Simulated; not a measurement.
**Two states of YbFe2**

```yaml
crystal:
  lattice:
    - [4.98948, 0.00000, 0.00000]
    - [2.51484, -4.42491, 0.00000]
    - [0.00000, 0.00000, 19.74081]
  atoms:
    - { symbol: Yb, position: [0.22229, 0.15620, 0.51081] }
    - { symbol: Yb, position: [0.55233, 0.50727, 0.56942] }
    - { symbol: Fe, position: [0.68439, 0.67480, 0.43331] }
    - { symbol: Fe, position: [0.70216, 0.18245, 0.43058] }
    - { symbol: Fe, position: [0.83781, 0.87191, 0.53959] }
    - { symbol: Fe, position: [0.17992, 0.67508, 0.43756] }
```

Method: r2SCAN, dipole correction along c with an applied field of 0.246 V/Å; PAW, plane waves to 500 eV, 4×4×1 (shifted by 0.5, 0, 0 steps) mesh, fermi-dirac occupations (width 0.1 eV), atoms fixed.

State A: Fe3 up, Fe4 down, Fe5 up, Fe6 down (collinear spin). State B: Fe3 up, Fe4 up, Fe5 up, Fe6 up (collinear spin).

Task: Which state is lower, and how do they differ?

Result: State B is lower by 203.5 meV an atom at zero smearing; in free energy at this smearing B lies -196.7 meV an atom from A.

```tsv
state	free energy (meV/atom)	largest moment in a small sphere (μB)	net moment (μB/cell)	gap on mesh (eV)	pressure (GPa)	largest force (eV/Å)
A	196.7	2.94	0.02	metal	0.4	1.07
B	0.0	2.94	10.58	metal	-0.3	1.86
```

Origin: a slab in vacuum, so it need not be a known compound. Caveats: the exchange-correlation potential is rough where the density is thin; the k mesh is coarse if the cell is a metal; atoms or cell far from equilibrium; stress is the mean over slab and vacuum; f shells without a U or exact exchange are poorly placed.

Of two timed runs behind this (inputs of 6 atoms), the shorter took 4.2 min of wall time and the longer 5.4 min, on 2 threads (processor not recorded). The program was a development build.
